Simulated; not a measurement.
Computed with DFT PBE, scalar-relativistic, plane waves, PAW. All cells share a 420 eV cutoff and Γ-centred k meshes spaced about 0.3 Å⁻¹ or finer (0.25 for metals, 2π included). No spin polarisation in the final relaxations.

Temperature and zero-point effects are left out. All come from trial cells, and lower structures may exist.

Task: Order these relaxed structures of NaCa₄Lu₃ by energy, lowest first, with the energy over the lowest of them.
A.

```cif
data_structure
_symmetry_space_group_name_H-M 'Im-3m'
_symmetry_Int_Tables_number 229
_cell_length_a 8.2382
_cell_length_b 8.2382
_cell_length_c 8.2382
_cell_angle_alpha 90.000
_cell_angle_beta 90.000
_cell_angle_gamma 90.000
_cell_volume 559.11
loop_
_atom_site_label
_atom_site_type_symbol
_atom_site_symmetry_multiplicity
_atom_site_Wyckoff_symbol
_atom_site_fract_x
_atom_site_fract_y
_atom_site_fract_z
_atom_site_occupancy
Na1 Na 2 a 0.00000 0.00000 0.00000 1
Ca1 Ca 8 c 0.25000 0.25000 0.25000 1
Lu1 Lu 6 b 0.50000 0.00000 0.00000 1
```

B.

```cif
data_structure
_symmetry_space_group_name_H-M 'P4/mmm'
_symmetry_Int_Tables_number 123
_cell_length_a 3.6069
_cell_length_b 3.6069
_cell_length_c 22.0025
_cell_angle_alpha 90.000
_cell_angle_beta 90.000
_cell_angle_gamma 90.000
_cell_volume 286.24
loop_
_atom_site_label
_atom_site_type_symbol
_atom_site_symmetry_multiplicity
_atom_site_Wyckoff_symbol
_atom_site_fract_x
_atom_site_fract_y
_atom_site_fract_z
_atom_site_occupancy
Na1 Na 1 c 0.50000 0.50000 0.00000 1
Ca1 Ca 2 g 0.00000 0.00000 0.86590 1
Ca2 Ca 2 g 0.00000 0.00000 0.37727 1
Lu1 Lu 2 h 0.50000 0.50000 0.25417 1
Lu2 Lu 1 d 0.50000 0.50000 0.50000 1
```

C.

```cif
data_structure
_symmetry_space_group_name_H-M 'R-3m:H'
_symmetry_Int_Tables_number 166
_cell_length_a 7.3571
_cell_length_b 7.3571
_cell_length_c 18.2471
_cell_angle_alpha 90.000
_cell_angle_beta 90.000
_cell_angle_gamma 120.000
_cell_volume 855.35
loop_
_atom_site_label
_atom_site_type_symbol
_atom_site_symmetry_multiplicity
_atom_site_Wyckoff_symbol
_atom_site_fract_x
_atom_site_fract_y
_atom_site_fract_z
_atom_site_occupancy
Na1 Na 3 a 0.00000 0.00000 0.00000 1
Ca1 Ca 9 d 0.16667 0.33333 0.83333 1
Ca2 Ca 3 b 0.66667 0.33333 0.83333 1
Lu1 Lu 9 e 0.50000 0.00000 0.00000 1
```

Result: B (0 meV/atom), C (61 meV/atom), A (72 meV/atom). Forms: B P4/mmm; C R-3m; A Im-3m. Counting all near atoms (those within 1.25 times the shortest distance at each site; a plus sign parts nearer from farther groups): B has Na 12, Ca 12, Lu 12; C has Na 12, Ca 12, Lu 12; A has Na 8+6, Ca 8+6, Lu 8+6. Even the lowest lies +0.17 eV/atom against the elements.

The k mesh leaves some 4 meV/atom of noise in the energy of each metallic cell. A magnetic state wasn't ruled out in cells without spin, among them P4/mmm, R-3m, Im-3m. With atoms moved at random, P4/mmm came back. Without a clear test, and held by symmetry: R-3m and Im-3m. Some structure types and database cells were kept out of the candidates from the start, so a known form may be missing.

Time and hardware: 6 of the runs behind this (PBE cell relaxation; inputs of 8 atoms) needed 26 s to 18 min of wall time each (median 96 s), on one thread of Arm Neoverse V2. Launch command: `dft run input.yaml --threads 1 --pin off --max-ram 2560MiB --backend cpu --events-out ev --progress --plain --runs-dir out`. The hosts were shared, and the program was a development build.
